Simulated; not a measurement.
Cost of a DFT run on Na2H6PtO6

```yaml
crystal:
  lattice:
    - [5.8309982119, 0.0, 0.0]
    - [-2.9154991059, 5.0497925809, 0.0]
    - [0.0, 0.0, 4.755]
  atoms:
    - { symbol: Na, position: [0.3333333333, 0.6666666667, 0.0552839267] }
    - { symbol: Na, position: [0.6666666667, 0.3333333333, -0.0552839267] }
    - { symbol: H, position: [0.324430296, 0.1444632487, 0.3961289855] }
    - { symbol: H, position: [0.8555367513, 0.1799670473, 0.3961289855] }
    - { symbol: H, position: [0.8200329527, 0.675569704, 0.3961289855] }
    - { symbol: H, position: [0.675569704, 0.8555367513, 0.6038710145] }
    - { symbol: H, position: [0.1444632487, 0.8200329527, 0.6038710145] }
    - { symbol: H, position: [0.1799670473, 0.324430296, 0.6038710145] }
    - { symbol: Pt, position: [0.0, 0.0, 0.0] }
    - { symbol: O, position: [0.2976388273, 0.0201601697, 0.2431390347] }
    - { symbol: O, position: [0.9798398303, 0.2774786576, 0.2431390347] }
    - { symbol: O, position: [0.7225213424, 0.7023611727, 0.2431390347] }
    - { symbol: O, position: [0.7023611727, 0.9798398303, 0.7568609653] }
    - { symbol: O, position: [0.0201601697, 0.7225213424, 0.7568609653] }
    - { symbol: O, position: [0.2774786576, 0.2976388273, 0.7568609653] }
kpoints:
  mp_grid: { grid: [5, 5, 5] }
scf:
  occupations: { method: fermi_dirac, width: 0.02 }
hamiltonian:
  xc: pbe
  pseudopotentials: { kind: paw, frozen_core: stored }
output:
  forces: true
  stress: true
  populations: true
  efg:
    quadrupole_moments_barn: { Na: 0.104, H: 0.00285783, O: -0.02558 }
    contact_densities: true
```

```sh
dft run input.yaml --threads 1 --pin off --max-ram 2560MiB --backend cpu --events-out ev --progress --plain --runs-dir out
```

It runs on 1 thread of Intel Xeon Platinum 8375C CPU @ 2.90GHz (Ice Lake) (x86_64; 2 cores open to the job, memory cap 2.5 GiB, no GPU), a shared host with a load of 0.6 a core.

**Question.** Estimate the wall time and the peak memory.

**Answer.** About 11 s of wall time (11 s of CPU time) and 0.51 GiB. The run holds 78 valence electrons in 54 bands, about 2739 plane waves a k-point and 23 irreducible k-points, and took 6 SCF iterations. Times on a shared host vary by tens of per cent.
